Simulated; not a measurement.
The calculation used DFT PBE, scalar-relativistic, plane waves, PAW. Cutoff 420 eV, Γ-centred 8×8×8 mesh (8-atom cell), Gaussian smearing of 0.10 eV, no spin polarisation.

Formation energies are uncorrected and count from the elements' standard states at the same level.

**Question.** Find a candidate cubic metal that holds N and 2 more elements, with a formation energy near −1.65 eV/atom and about 11 Å³ per atom, in a cell of 8 atoms. Its symmetry should be Pm-3m (No. 221).

**Answer.** Hf3TiN4, space group Pm-3m (No. 221). Hf has 6 N at 2.25 Å, 4 Ti at 3.18 Å and 8 Hf at 3.18 Å; Ti has 6 N at 2.25 Å and 12 Hf at 3.18 Å; N on a site of symmetry 4/mmm has 2 Ti at 2.25 Å and 4 Hf at 2.25 Å; N on a site of symmetry m-3m has 6 Hf at 2.25 Å.

```cif
data_structure
_symmetry_space_group_name_H-M 'Pm-3m'
_symmetry_Int_Tables_number 221
_cell_length_a 4.4905
_cell_length_b 4.4905
_cell_length_c 4.4905
_cell_angle_alpha 90.000
_cell_angle_beta 90.000
_cell_angle_gamma 90.000
_cell_volume 90.55
loop_
_atom_site_label
_atom_site_type_symbol
_atom_site_symmetry_multiplicity
_atom_site_Wyckoff_symbol
_atom_site_fract_x
_atom_site_fract_y
_atom_site_fract_z
_atom_site_occupancy
Hf1 Hf 3 d 0.50000 0.00000 0.00000 1
Ti1 Ti 1 b 0.50000 0.50000 0.50000 1
N1 N 3 c 0.00000 0.50000 0.50000 1
N2 N 1 a 0.00000 0.00000 0.00000 1
```

- Volume per atom: 11.32 Å³
- Density: 11.73 g/cm³
- Formation energy: −1.65 eV/atom
- Gap on the 8×8×8 mesh of the 8-atom cell: 0 eV (a metal)

The structure comes from a generated guess, relaxed at this level; another structure or a mixture of phases may lie lower. Other answers may fit too; this one was computed.

Spin–orbit coupling, which can matter for Hf, is left out. A structure relaxed within its symmetry needn't be a true minimum.

Wall times with 8 atoms in the input, where recorded: PBE single point, 46 s; PBE cell relaxation (2 runs), 66 s to 3.6 min each. They ran on one thread of AMD EPYC (Zen 3). Launch command: `dft run input.yaml --threads 1 --pin off --max-ram 2560MiB --backend cpu --events-out ev --progress --plain --runs-dir out`. The times give a sense of scale, and aren't a controlled comparison. The hosts were shared with other jobs. The program was a development build.
